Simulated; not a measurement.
# HfOSe (Janus 1T monolayer): the band gap by level of theory

All numbers come from an electronic-structure code. Note: simulated data, non-magnetic, for a generated structure that need not be the stable one.

A free-standing Janus 1T monolayer of HfOSe, relaxed with r2SCAN. In-plane lattice: a = 3.454 Å, b = 3.454 Å, γ = 120.0°; thickness between the outer nuclei 2.52 Å. Around Hf lie 3 O at 2.15 Å and 3 Se at 2.64 Å; around O lie 3 Hf at 2.15 Å; around Se lie 3 Hf at 2.64 Å.

```
CELL_PARAMETERS angstrom
3.45389 0.00000 0.00000
-1.72695 2.99116 0.00000
0.00000 0.00000 30.04169
ATOMIC_POSITIONS crystal
Hf 0.00000 0.00000 0.30987
O 0.33333 0.66667 0.33644
Se 0.66667 0.33333 0.25243
```
The sheet repeats along a and b alone.

Band edges at fixed r2SCAN geometry:

| level | k mesh | gap (eV) | kind | edges | least direct gap (eV) |
| --- | --- | --- | --- | --- | --- |
| LDA | 12×12×1 | 1.09 | indirect | Γ → Γ–M (0.80) | 1.64 |
| PBE | 12×12×1 | 1.20 | indirect | Γ → Γ–M (0.80) | 1.76 |
| PBE+SOC | 12×12×1 | 1.01 | indirect | Γ → Γ–M (0.80) | 1.55 |
| r2SCAN | 12×12×1 | 1.52 | indirect | Γ → Γ–M (0.80) | 2.07 |
| HSE06 | 6×6×1 | 1.99 | indirect | Γ → Γ–M (0.80) | 2.64 |
| HSE06+SOC | 6×6×1 | 1.79 | indirect | Γ → Γ–M (0.80) | 2.40 |
| PBE0 | 6×6×1 | 2.69 | indirect | Γ → Γ–M (0.80) | 3.32 |
| r2SCAN0 | 6×6×1 | 2.92 | indirect | Γ → Γ–M (0.80) | 3.55 |

PBE, PBE+SOC: smearing of 0.02 eV; the others have fixed occupations.
Wave cutoffs: 420 eV, 500 eV (r2SCAN, r2SCAN0).
Points off the special ones are mesh points or PBE's searched band edges, reused at the other levels. Set aside, since their points miss a band edge that the other levels read or their mesh is too coarse: LC-ωPBE.

With HSE06 the valence top lies at Γ and the conduction bottom at Γ–M (0.80 of the way from Γ), 1.99 eV higher; the smallest vertical gap, at Γ, is 2.64 eV. Spin-orbit coupling changes the PBE gap by -0.19 eV, to 1.01 eV. Spin-orbit coupling changes the HSE06 gap by -0.21 eV, to 1.79 eV.

r2SCAN covers 40 % of the step from PBE to HSE06. Spin-orbit coupling moves the least or the direct gap by up to 0.24 eV, so it has to be included where a tenth of an eV counts. All these functionals give a gap of the same kind, indirect.

Only the levels marked +SOC include spin-orbit coupling.

The meshes of the hybrids are coarse, so their gaps aren't converged to the digits shown.

Cost: 10 timed runs behind this (inputs of 3 atoms) took 10 to 85 s of wall time each (median 30 s), on 2 threads of AMD EPYC 7R13 (Zen 3), plus one NVIDIA H100 GPU for 7 of the runs. Among them: LDA single point, 10 s on 2 threads; PBE band structure, 15 s on 2 threads; r2SCAN single point, 24 s on 2 threads; PBE relaxation, 36 s on one NVIDIA H100 GPU, with 2 threads; PBE0 single point, 52 s on one NVIDIA H100 GPU, with 2 threads; r2SCAN0 single point, 85 s on one NVIDIA H100 GPU, with 2 threads. Each time covers all that its run computed. The hosts were shared, so the times are rough. The program was a development build.
